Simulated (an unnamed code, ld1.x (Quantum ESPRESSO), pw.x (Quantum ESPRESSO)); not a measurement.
## Equation-of-state test of one PAW potential (aluminium)

aluminium, PAW, made with ld1.x (Quantum ESPRESSO) 7.5 (PBE, scalar-relativistic). Core [Ne], reference 3s2 3p0.5 (charge +0.5). Waves: 3s (bound): rcut 1.65, rcutus 1.80 bohr; 3s channel at 1.8 Ry: rcut 1.65, rcutus 1.80 bohr; 3p (bound): rcut 2.00, rcutus 2.45 bohr; 3p channel at 0.55 Ry: rcut 2.00, rcutus 2.45 bohr; 3d channel at 0.45 Ry: rcut 1.95, rcutus 2.30 bohr; 3d channel at 2.65 Ry: rcut 1.95, rcutus 2.30 bohr. Local part: all-electron potential smoothed inside 1.50 bohr (lloc = -2). Core correction: Bessel-smoothed model core inside 1.00 bohr. Augmentation charge: PSQ, inside the norm-conserving radii.

Crystal test: bcc Al in pw.x 7.5, no spin, 14³ k-points, Fermi–Dirac smearing 0.01 Ry, cutoffs 40/320 Ry. The reference is all-electron LAPW (unnamed code) with the same functional, mesh and smearing; V0 and B0 come from Birch–Murnaghan fits to the pressures at five volumes. Errors are pseudo minus all-electron; Δ is the rms difference of the E(V) curves that follow from these fits, minima aligned, over ±6 % about the mean V0. Mesh and smearing are coarse, so the numbers serve the comparison and aren't converged zero-temperature values; the lattice is a test structure that the element need not adopt.

| V (Å³/atom) | P all-electron (GPa) | P pseudo (GPa) |
| --- | --- | --- |
| 16.098 | 4.02 | 4.16 |
| 16.521 | 1.91 | 2.04 |
| 16.945 | 0.07 | 0.17 |
| 17.369 | -1.53 | -1.45 |
| 17.792 | -2.94 | -2.87 |

All-electron: a0 = 3.237 Å (V0 = 16.96 Å³/atom), B0 = 68.4 GPa.

Pseudopotential: mean pressure error (GPa): +0.10; a0 (Å): 3.239; a0 error (%): +0.05; B0 error (%): +0.4; Δ (meV/atom): 0.4.

Question: At the middle volume, how do free energy and pressure move when the wave cutoff is lowered (ecutrho held at 320 Ry)?

Answer:

| cutoff (Ry) | shift of F (meV/atom) | shift of P (GPa) |
| --- | --- | --- |
| 18 | +8.6 | +0.03 |
| 24 | +2.7 | -0.05 |
| 32 | +0.3 | +0.00 |

The run at the middle volume (104 k-points, 6 iterations) took about 9.5 s on one core of a shared host (Neoverse-V1, 32 threads, 247 GiB, load 9).
